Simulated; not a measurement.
**ZrTi: levels along high-symmetry lines**

```
Ti Zr
1.0
     3.05824    0.00000    0.00000
     0.00000    3.05824    0.00000
     0.00000    0.00000    4.16604
Ti Zr
1 1
Direct
  0.00000 0.00000 0.00000
  0.50000 0.50000 0.50000
```

Atoms are numbered in the order listed.

The cell was built from the L10 type and relaxed in the same program, and has space group P4/mmm; it needn't be a known or the stable phase.

All numbers below come from an electronic-structure code, DFT, PBEsol, all-electron LAPW, scalar-relativistic.

Sampling and basis: a Γ-centred 13×13×10 k mesh, Fermi–Dirac smearing of 0.05 eV, basis error target 0.25 meV/atom, no spin polarisation.

Points in fractions of the reciprocal vectors of this cell: Γ (0, 0, 0), X (0, 0.5, 0), M (0.5, 0.5, 0), Z (0, 0, 0.5), R (0, 0.5, 0.5), A (0.5, 0.5, 0.5). The path joins them by straight lines in the order Γ–X–M–Γ–Z–R–A–Z–X; legs that retrace an earlier one aren't tabulated. Energies are in eV from the Fermi level.

Task: Metal or insulator at this level of theory?

Result: No gap opens: metallic or semimetallic.

Task: Tabulate bands 18 to 22, counted from the lowest band of the run, along the path.

Result: 
```tsv
k (1/Å)	point	band 18	band 19	band 20	band 21	band 22
0.00	Γ	-2.95	-2.19	0.75	0.75	1.11
0.15		-2.86	-2.11	0.68	0.79	1.16
0.29		-2.62	-1.89	0.48	0.90	1.28
0.44		-2.26	-1.57	0.21	1.09	1.35
0.59		-1.83	-1.29	-0.07	0.77	1.22
0.73		-1.38	-1.16	-0.32	0.31	0.87
0.88		-1.44	-0.75	-0.50	0.04	0.38
1.03	X	-1.73	-0.56	-0.23	-0.13	-0.04
1.17		-1.72	-0.68	-0.24	-0.23	-0.17
1.32		-1.85	-0.96	-0.51	-0.27	-0.10
1.47		-2.16	-1.29	-0.95	0.05	0.36
1.61		-2.27	-1.59	-1.37	0.67	1.11
1.76		-2.41	-1.82	-1.72	1.44	1.93
1.91		-2.52	-1.97	-1.95	2.26	2.58
2.05	M	-2.55	-2.02	-2.02	2.85	2.85
2.26		-2.48	-1.92	-1.87	2.00	2.27
2.47		-2.27	-1.61	-1.43	0.96	1.32
2.68		-1.87	-1.12	-0.72	-0.03	0.92
2.88		-1.85	-0.90	-0.52	0.23	1.23
3.09		-2.31	-1.59	0.09	1.13	1.51
3.30		-2.77	-2.03	0.57	0.87	1.22
3.51	Γ	-2.95	-2.19	0.75	0.75	1.11
3.61		-2.92	-2.16	0.77	0.77	1.05
3.72		-2.86	-2.07	0.85	0.85	0.88
3.83		-2.79	-1.92	0.62	0.98	0.98
3.94		-2.75	-1.73	0.30	1.15	1.15
4.05		-2.82	-1.48	-0.05	1.29	1.36
4.15		-3.04	-1.21	-0.39	1.11	1.55
4.26	Z	-3.28	-1.03	-0.59	1.07	1.64
4.41		-3.23	-0.98	-0.60	0.96	1.36
4.55		-3.10	-0.79	-0.60	0.78	1.10
4.70		-2.98	-0.53	-0.45	0.67	0.97
4.85		-2.75	-0.30	0.04	0.68	0.95
5.00		-2.64	0.11	0.56	0.72	0.74
5.14		-2.61	0.54	0.55	0.60	0.79
5.29	R	-2.60	0.50	0.55	0.75	0.79
5.44		-2.47	0.30	0.39	0.75	0.81
5.58		-2.11	-0.22	0.06	0.54	0.90
5.73		-1.59	-0.85	-0.30	0.17	0.60
5.88		-1.43	-1.04	-0.63	-0.23	0.32
6.02		-1.45	-0.88	-0.57	-0.56	0.09
6.17		-1.05	-1.04	-0.80	-0.23	-0.05
6.32	A	-1.10	-0.87	-0.87	-0.10	-0.10
6.52		-1.08	-0.99	-0.85	-0.25	-0.10
6.73		-1.51	-0.79	-0.69	-0.60	-0.11
6.94		-1.36	-0.72	-0.60	-0.28	-0.17
7.15		-2.06	-0.66	-0.35	0.08	0.11
7.35		-2.86	-0.65	-0.62	0.47	0.63
7.56		-3.17	-0.92	-0.60	0.86	1.15
7.77	Z	-3.28	-1.03	-0.59	1.07	1.64
7.95		-2.97	-1.16	-0.39	0.98	1.38
8.13		-2.53	-1.24	-0.11	0.79	1.21
8.31		-2.18	-1.18	0.02	0.64	1.00
8.50		-1.90	-1.10	-0.02	0.59	0.97
8.68		-1.64	-1.03	-0.16	0.44	0.99
8.86		-1.58	-0.73	-0.38	0.10	0.45
9.04	X	-1.73	-0.56	-0.23	-0.13	-0.04
```

Run time: the run behind this (2 atoms in its input) took 1.9 min on one thread of AMD EPYC (Zen 3), with a peak memory of 0.68 GiB. Command: `dft run input.yaml --threads 1 --pin off --max-ram 2048MiB --backend cpu --events-out ev --progress --plain --runs-dir out`. The host was shared, so the time is rough. The program was a development build.
